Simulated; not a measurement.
MgI2 (P-1) at 3 levels of theory

One geometry, relaxed with PBE; plane waves with PAW potentials, scalar-relativistic unless the row names spin-orbit coupling. No spin polarisation but for the spin–orbit row. Gaps are the least over mesh and band path; pressure is positive in compression, and isn't given for hybrids.

Space group P-1 (No. 2). a = 4.399 Å, b = 4.401 Å, c = 16.112 Å, α = 95.68°, β = 94.03°, γ = 90.02°
```csv
atom,site,symmetry,x,y,z
Mg,2i,1,0.5950,0.3591,0.7464
I,2i,1,0.1222,0.3969,0.8518
I,2i,1,0.5682,0.8209,0.6412
```

| level | cutoff (eV) | k mesh | gap (eV) | pressure (GPa) |
| --- | --- | --- | --- | --- |
| PBE | 420 | 6×6×2 | 3.34 | 0.0 |

Q: What comes out on the same cell with HSE06, PBE with spin-orbit coupling?

A:
```csv
level,cutoff (eV),k mesh,gap (eV),pressure (GPa)
HSE06,420,4×4×1,4.36,-
PBE with spin-orbit coupling,420,6×6×2,3.26,0.0
```

Spin-orbit coupling matters for the bands of heavy elements and enters only rows that name it. The cell holds layers, chains or molecules and no dispersion correction was added, so their binding is poorly described.

It was reached by relaxing an invented guess, and it needn't be the stable form of this composition.

Wall times with 6 atoms in the input, where recorded: PBE cell relaxation, 22 s; PBE single point, 63 s; PBE single point with spin-orbit coupling, 4.8 min; HSE06 single point, 7 min. They ran on 4 threads of Arm Neoverse V1. The times give a sense of scale, and aren't a controlled comparison. The hosts were shared with other jobs. The program was a development build.
